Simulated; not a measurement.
# Structure search: one RbPd4N3 candidate

These are results of DFT PBE, scalar-relativistic, plane waves, PAW, not measurements. Cutoff 420 eV, Gaussian smearing, Γ-centred meshes. Cell and atoms relax first on a coarse mesh, the cell is then made exact in the group found at 0.06 to 0.08 Å, and last on a converged mesh; the steps can't lower the symmetry of their start. No spin polarisation.

The cell of RbPd4N3 is invented: species swapped into a database cell of Mg4Te3Se (P-4m2, No. 115), with Pd on the Mg sites, N on the Te sites and Rb on the Se sites. The dimensions are guesses.

```
CELL_PARAMETERS angstrom
3.91717 0.00000 0.00000
0.00000 3.91717 0.00000
0.00000 0.00000 11.03212
ATOMIC_POSITIONS crystal
Rb 0.00000 0.00000 0.50000
Pd 0.50000 0.00000 0.60787
Pd 0.00000 0.50000 0.39213
Pd 0.50000 0.00000 0.13068
Pd 0.00000 0.50000 0.86932
N 0.50000 0.50000 0.26162
N 0.00000 0.00000 0.00000
N 0.50000 0.50000 0.73838
```

The zero of energy is the elements' standard structures at the same level (N₂ as a molecule); no fitted shifts are applied.

Question: What does it relax into?

Answer: The symmetry stays P-4m2 (No. 115). The volume per atom shrinks by 14.1 %, from 21.2 to 18.2 Å³. The shortest distance goes from 2.29 Å (Rb–Pd) to 1.95 Å (Pd–N). The end is written in a standard setting, so origin, axes and order of atoms can differ from the start's. Conventional cell: a = 3.746 Å, c = 10.355 Å. Rb is surrounded by 4 Pd at 3.31 Å and 4 Rb at 3.75 Å; Pd on its first site is surrounded by 2 N at 1.95 Å, 4 Pd at 2.94 Å, 2 N at 3.08 Å and 2 Rb at 3.31 Å; Pd on its second site is surrounded by 2 N at 2.01 Å and 2 N at 2.21 Å; around N on a site of symmetry 2mm lie 4 Pd at 1.95–2.01 Å; N on a site of symmetry -4m2 is surrounded by 4 Pd at 2.21 Å.

Space group P-4m2 (No. 115). a = 3.746 Å, b = 3.746 Å, c = 10.355 Å, α = 90.00°, β = 90.00°, γ = 90.00°
| atom | site | symmetry | x | y | z |
| --- | --- | --- | --- | --- | --- |
| Rb | 1d | -4m2 | 0.0000 | 0.0000 | 0.5000 |
| Pd | 2g | 2mm. | 0.5000 | 0.0000 | 0.7636 |
| Pd | 2g | 2mm. | 0.5000 | 0.0000 | 0.1133 |
| N | 2f | 2mm. | 0.5000 | 0.5000 | 0.1828 |
| N | 1a | -4m2 | 0.0000 | 0.0000 | 0.0000 |

Question: Give its energy and gap.

Answer: The energy over the elements is +0.73 eV/atom and the gap on the 8×8×4 mesh of the 8-atom cell is 0 eV (a metal).

The separate elements lie lower, so it is unstable against them.

The last run used Gaussian smearing of 0.10 eV. Symmetry constrained the relaxation, so the result can be a saddle point. Another cell of the same search, in Amm2, lies 97 meV/atom lower, so this cell isn't the stable form at this level.

Wall times with 8 atoms in the input, where recorded: PBE single point (2 runs), 39 s each; PBE cell relaxation (3 runs), 41 s to 7 min each. They ran on one thread of Intel Xeon 6975P-C (Granite Rapids). Launch command: `dft run input.yaml --threads 1 --pin off --max-ram 2560MiB --backend cpu --events-out ev --progress --plain --runs-dir out`. Each time covers all that its run computed. The hosts were shared, and the program was a development build.
